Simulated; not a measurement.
Input file of a DFT run on RbCmSe2 with the program:

```yaml
crystal:
  lattice:
    - [2.2132120754, 1.2777985875, 8.2018506667]
    - [-2.2132120754, 1.2777985875, 8.2018506667]
    - [0.0, -2.5555971751, 8.2018506667]
  atoms:
    - { symbol: Rb, position: [0.5, 0.5, 0.5] }
    - { symbol: Cm, position: [0.0, 0.0, 0.0], spin: 7.38 }
    - { symbol: Se, position: [0.271910683, 0.271910683, 0.271910683] }
    - { symbol: Se, position: [0.728089317, 0.728089317, 0.728089317] }
basis:
  ecutwfc: 420
  ecutrho_ratio: 4
kpoints:
  mp_grid: { grid: [6, 6, 6] }
hamiltonian:
  xc: pbesol
scf:
  occupations: { method: gaussian, width: 0.05 }
output:
  forces: true
  stress: true
  eigenvalues: true
  populations: true
magnetization:
  spin_polarized: true
relax:
  f_tol: 0.01
  max_steps: 40
  cell: { stress_tol: 0.1, fix: [volume] }
```

The cell came from substitution into a structure type; whether the compound takes it is for experiment to say.

Question: What will the run give?

Answer: Energy lowered by 0.9 meV/atom, pressure -3.4 GPa, gap on the mesh 1.30 eV, site spin moments Cm 6.70 μB (PBEsol, scalar-relativistic).

Output, machine lines left out:

```
Pseudopotentials: kind: paw
Pseudopotential: Rb, paw, valence charge 9, recommended cutoff 420 eV (normal), Rb.paw
Pseudopotential: Cm, paw, valence charge 18, recommended cutoff 420 eV (normal), Cm.paw
Pseudopotential: Se, paw, valence charge 16, recommended cutoff 420 eV (normal), Se.paw
Crystal: 4 atoms, lattice volume = 139.171 Å³
Basis set: ecut = 420 eV, 2757 PW (Γ), FFT grids on a1−a3, a2−a3, a3, exchange–correlation on 60×60×120 points (8 copies of the dense FFT grid, shifted against one another)
Bands: 40, of which v1, the nominal top of the filled ones, is band 30 counted from 1 (29 counted from 0)
Symmetry: 12 space group operations
Space group: R-3m (ITA 166), of the structure as read, at distance tolerance 5.2e-5 Å
Magnetic group: BNS 166.97 (UNI 1327), of the structure as read, at distance tolerance 5.2e-5 Å
k-points: 32 of 216
Initial density: superposition of atomic densities (chi_scale 0.1, normalization cell, long waves kept (reshape's long-wave potential 0.12 eV rms))
Starting moments: Σ|m| = 7.38 μB on 1 of 4 sites
Initial wavefunctions: pseudopotential atomic-orbital guess
Functional: x = pbesol(κ = 0.804, μ = 0.12346), c = pbesol(β = 0.046)
```

SCF trace (energy estimate counted from the last row; the run made several SCF loops, for ionic steps, more bands or searches for a lower state, numbered loop.iteration):
| iteration | ΔE (eV) | density residual (eV) | M (μB) |
| --- | --- | --- | --- |
| 1.1 | -2.158 | 8.28e0 | 7.000 |
| 1.2 | -0.784 | 2.45e0 | 7.000 |
| 1.3 | -0.054 | 2.08e-1 | 7.000 |
| 1.4 | 0.017 | 2.97e-2 | 7.000 |
| 1.5 | 4.8e-03 | 1.58e-3 | 7.000 |
| 1.6 | 3.8e-03 | 1.93e-4 | 7.000 |
| 1.7 | 3.6e-03 | 2.81e-5 | 7.000 |
| 1.8 | 3.5e-03 | 1.16e-5 | 7.000 |
| 1.9 | 3.5e-03 | 2.08e-6 | 7.000 |
| 1.10 | 3.5e-03 | 1.67e-7 | 7.000 |
| 1.11 | 3.5e-03 | 1.62e-8 | 7.000 |
| 2.1 | -2.8e-03 | 1.25e-2 | 7.000 |
| 2.2 | 1.4e-03 | 6.72e-4 | 7.000 |
| … | … | … | … |
| 4.4 | -5.0e-06 | 3.24e-9 | 7.000 |
| 4.5 | 0.000 | 8.92e-10 | 7.000 |
| 4.6 | 0.000 | 1.76e-10 | 7.000 |
| 4.7 | 0.000 | 3.10e-11 | 7.000 |

```
SCF converged after 7 iterations
Magnetization: 7.0000 μB (33.0000 up, 26.0000 down)
Absolute magnetization: 7.0395 μB (∫|ρ↑−ρ↓|, with the PAW one-centre terms)
Per-site moments (μB) at R_I (Å): [(0.00321, 1.49587), (6.70273, 1.22900), (-0.00053, 1.22900), (-0.00053, 1.22900)]
Free energy (F): -30065.486538 eV
E sigma→0 (E₀):  -30065.486538 eV
Fermi energy:    7.352589 eV
--- Per-component energies (eV) ---
  E_band       = -953.137369
  E_kinetic    = 783.556614
  E_local      = -9357.739669  (includes V_loc(G=0)·N_el)
  E_nonlocal   = -222.940335
  E_hartree    = 4226.280979
  E_xc         = -509.513976
  E_vxc        = -522.635258  (∫ρ·V_xc dr)
  E_paw        = -20013.979721  (= ΣΔE_a)
  E_vpaw       = -85.939728  (= ΣTr[D̂ρ^β])
  E_aug_tail   = -0.001230  (compensation charges beyond the density's cutoff)
  E_ewald      = -4973.541410
  E_core_change = 2.392210  (= ΣΔE_core)
  E_smearing   =  0.000000  (= −TS)
--- Forces (eV/Å), atoms counted from 1 ---
  atom   1  Rb     0.00000000     0.00000000     0.00000000
  atom   2  Cm     0.00000000     0.00000000     0.00000000
  atom   3  Se     0.00000000     0.00000000    -0.00020747
  atom   4  Se     0.00000000     0.00000000     0.00020747
--- Stress (GPa, compression-positive) ---
       -3.444581       0.000000       0.000000
        0.000000      -3.444581       0.000000
        0.000000       0.000000      -3.426737
  P = ⅓ Tr σ = -3.4386 GPa (-34.386 kbar)
--- Band table (eV; the first three rows and the last of 64) ---
  k-point 0 ↑: bands = ["-44.5942", "-39.6333", "-39.6333", "-39.6333", "-39.6333", "-39.6306", "-39.6306", "-39.6288", "-39.6288", "-39.6287", "-39.6287", "-20.1314", "-14.6018", "-14.4554", "-14.4554", "-5.3103", "-4.8994", "-4.1652", "-4.1652", "-3.8717", "3.4191", "4.0613", "4.0613", "4.0758", "4.3272", "4.3637", "4.3637", "4.4510", "4.6023", "4.6023", "6.4347", "6.7014", "6.7014", "8.3489", "9.2912", "9.3126", "9.3126", "11.2270", "11.5643", "11.5643"]
  k-point 1 ↑: bands = ["-44.5938", "-39.6333", "-39.6333", "-39.6333", "-39.6332", "-39.6306", "-39.6306", "-39.6288", "-39.6288", "-39.6287", "-39.6287", "-20.1272", "-14.5919", "-14.4959", "-14.4633", "-5.1848", "-4.8810", "-4.2113", "-4.1814", "-3.9323", "3.5776", "4.0320", "4.0887", "4.1076", "4.3110", "4.3154", "4.3649", "4.4025", "4.4990", "4.8236", "5.6673", "6.3570", "6.4337", "8.9495", "9.2803", "9.8308", "10.0481", "10.7920", "11.6855", "11.7509"]
  k-point 2 ↑: bands = ["-44.5931", "-39.6334", "-39.6333", "-39.6332", "-39.6331", "-39.6306", "-39.6306", "-39.6287", "-39.6287", "-39.6287", "-39.6286", "-20.1188", "-14.5818", "-14.5649", "-14.4790", "-5.0115", "-4.7909", "-4.2699", "-4.2132", "-4.0399", "3.4746", "4.0581", "4.1257", "4.2498", "4.2613", "4.2911", "4.3526", "4.4119", "4.5209", "4.9657", "5.0050", "5.9707", "6.0590", "8.6852", "10.1324", "10.5038", "10.5737", "11.0995", "11.7848", "12.1803"]
  k-point 31 ↓: bands = ["-40.9122", "-39.6343", "-39.6343", "-39.6343", "-39.6343", "-39.6307", "-39.6307", "-39.6304", "-39.6304", "-39.6303", "-39.6303", "-20.1303", "-11.9996", "-11.7930", "-11.7930", "-5.3994", "-4.5529", "-4.1629", "-4.1629", "-4.0153", "3.9095", "4.8445", "4.8445", "5.0208", "5.8630", "5.8630", "8.0026", "8.1579", "8.1579", "8.3195", "8.4263", "8.7133", "8.7133", "9.5610", "10.1229", "10.2563", "10.2563", "11.1625", "11.8259", "12.7599"]
--- Relaxed structure (3 steps of the walk, 3 accepted, 1 SCFs on fresh bases) ---
  F+E_penalty+E_count = -30065.48653819 eV   max|allowed force component| = 2.075e-4 eV/Å   (the final SCF, on the basis selected at the relaxed cell)
  cell:  # Å, volume = 139.1709 Å³
    - [2.20791, 1.27474, 8.24128]
    - [-2.20791, 1.27474, 8.24128]
    - [0.00000, -2.54948, 8.24128]
  atoms:
    - { symbol: Rb, position: [0.5, 0.5, 0.50000] }
    - { symbol: Cm, position: [0.00000, 0.00000, 0.00000] }
    - { symbol: Se, position: [0.27097, 0.27097, 0.27097] }
    - { symbol: Se, position: [0.72903, 0.72903, 0.72903] }
--- Löwdin populations: 4 sites ---
  site symbol       q [e]    m [muB]
     0     Rb      8.2678     0.0029
     1     Cm     17.5300     6.9723
     2     Se     16.5417     0.0039
     3     Se     16.5417     0.0039
```

Semilocal functionals without a U place occupied f levels too high and empty ones too low, so gaps that touch them come out too small. Spin–orbit coupling, which matters for such heavy elements, is left out. Site moments are of spin, integrated over atomic spheres. Only parallel moments were tried, so the real magnetic order may be another.

Timing: of two timed runs behind this (inputs of 4 atoms), the shorter took 22 s of wall time and the longer 27 s, on 4 threads (processor not recorded). Of these: PBEsol fixed-volume relaxation, 27 s. The program was a development build.
